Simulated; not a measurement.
An input (plane waves, PAW) for PbO-type ThN that has something wrong with it:

```yaml
crystal:
  lattice:
    - [4.1615358226, 0.0, 0.0]
    - [0.0, 4.1615358226, 0.0]
    - [0.0, 0.0, 5.9580050125]
  atoms:
    - { symbol: Th, position: [0.5, 0.0, 0.1839852971], spin: 2.0 }
    - { symbol: Th, position: [0.0, 0.5, 0.8160147029] }
    - { symbol: "N", position: [0.0, 0.0, 0.0] }
    - { symbol: "N", position: [0.5, 0.5, 0.0] }
basis:
  ecutwfc: 420
  ecutrho_ratio: 4
kpoints:
  mp_grid: { grid: [8, 8, 6] }
hamiltonian:
  xc: pbe
scf:
  occupations: { method: gaussian, width: 0.05 }
  max_iter: 75
output:
  forces: true
  stress: true
```

Launched as:
```sh
dft run input.yaml --threads 2 --pin off --max-ram 3072MiB --backend cpu --events-out ev --progress --plain --runs-dir out
```

Problem. What is wrong with it?

Solution. A moment without spin polarisation. Against the sound input: crystal.atoms[0].spin: 2.0 (the cap on iterations is only a precaution).

What the program printed:

```
Error: inconsistent input (magnetization.spin_polarized): false but per-atom `spin:`, `per_species`, `initial_magnetization`, `magnetic_field`, or `spin_locking` is set
```

The input was refused before any iteration. Run time: 0.02 s on 2 threads of Arm Neoverse V1 (shared host), peak memory 0.03 GiB. The run before the change (PBE, 420 eV, 8×8×6 mesh) gave:

| run | P (GPa) | gap on the mesh (eV) | cell moment (μB) | largest force component (eV/Å) |
| --- | --- | --- | --- | --- |
| sound | 0.0 | metal | – | 0.000 |

This is a trial structure; measured cells of the compound in the Crystallography Open Database are in space group Fm-3m (rock salt).
